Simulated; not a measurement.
Theory: DFT PBE, scalar-relativistic, plane waves, PAW. Settings: cutoff 420 eV, Γ-centred meshes spaced at most about 0.3 Å⁻¹ (2π included), Gaussian smearing. No spin polarisation in the final relaxations.

These are static total energies at zero pressure.

Compare these two cells of ZnO, each relaxed at this level.

A.

```xyz
8
Lattice="-3.2313 3.2313 2.6431 3.2313 -3.2313 2.6431 3.2313 3.2313 -2.6431" Properties=species:S:1:pos:R:3 pbc="T T T"
Zn    2.2567   -0.9746    2.9668
Zn    0.9746    4.2058    0.3238
Zn    0.9746    2.2567    2.9668
Zn    2.2567    0.9746    0.3238
O     0.9723    2.2590   -0.3217
O     2.2590    0.9723    2.3213
O    -0.9723    2.2590    2.3213
O     4.2036    0.9723   -0.3217
```

B.

```xyz
12
Lattice="5.1783 0.0000 0.0000 -2.5891 4.4845 0.0000 0.0000 0.0000 9.8193" Properties=species:S:1:pos:R:3 pbc="T T T"
Zn    2.9830    1.7222    0.8183
Zn    2.1953    1.7222    4.0914
Zn    0.0000    3.4445    2.4548
Zn    2.5891    1.0400    7.3645
Zn   -0.3939    2.7623    5.7279
Zn    0.3939    2.7623    9.0010
O     2.5891    0.8860    2.4548
O    -0.5272    2.6853    0.8183
O     0.5272    2.6853    4.0914
O     3.1164    1.7992    5.7279
O     2.0619    1.7992    9.0010
O     0.0000    3.5985    7.3645
```

Question: Which would you expect to be lower, and how large is the difference?

Answer: A is lower, by 215 meV/atom. A has space group I4cm (No. 108), 13.8 Å³/atom and a gap of 0.94 eV on its mesh; B has space group P6_122 (No. 178), 19.0 Å³/atom and a gap of 0.91 eV. Counting O atoms around Zn (those within 1.25 times the shortest such distance or 1.15 times the sum of covalent radii), A has Zn 4 and B has Zn 3. The denser one is the lower, and pressure would at first widen the difference. In A, around Zn lie 4 O at 1.93–2.05 Å; around O lie 4 Zn at 1.93–2.05 Å. In B, Zn has 3 O at 1.88–1.93 Å; around O lie 3 Zn at 1.88–1.93 Å. Both come from invented guesses. The part of the Crystallography Open Database at hand lists ZnO in space groups No. 186, 216, 225; no cell shown has one of them.

Kohn–Sham gaps at this level usually fall short of measured ones. Cells relaxed within their symmetry can be saddle points; a later kick test found a lower structure for ZnO P6_122.

Cost: of two of the runs behind this (PBE cell relaxation; inputs of 8 to 12 atoms), the shorter took 1.8 min of wall time and the longer 2.2 min, on one thread of Arm Neoverse V2 or Intel Xeon Platinum 8259CL (Skylake/Cascade Lake). Launch command: `dft run input.yaml --threads 1 --pin off --max-ram 2560MiB --backend cpu --events-out ev --progress --plain --runs-dir out`. The hosts were shared, and the program was a development build.
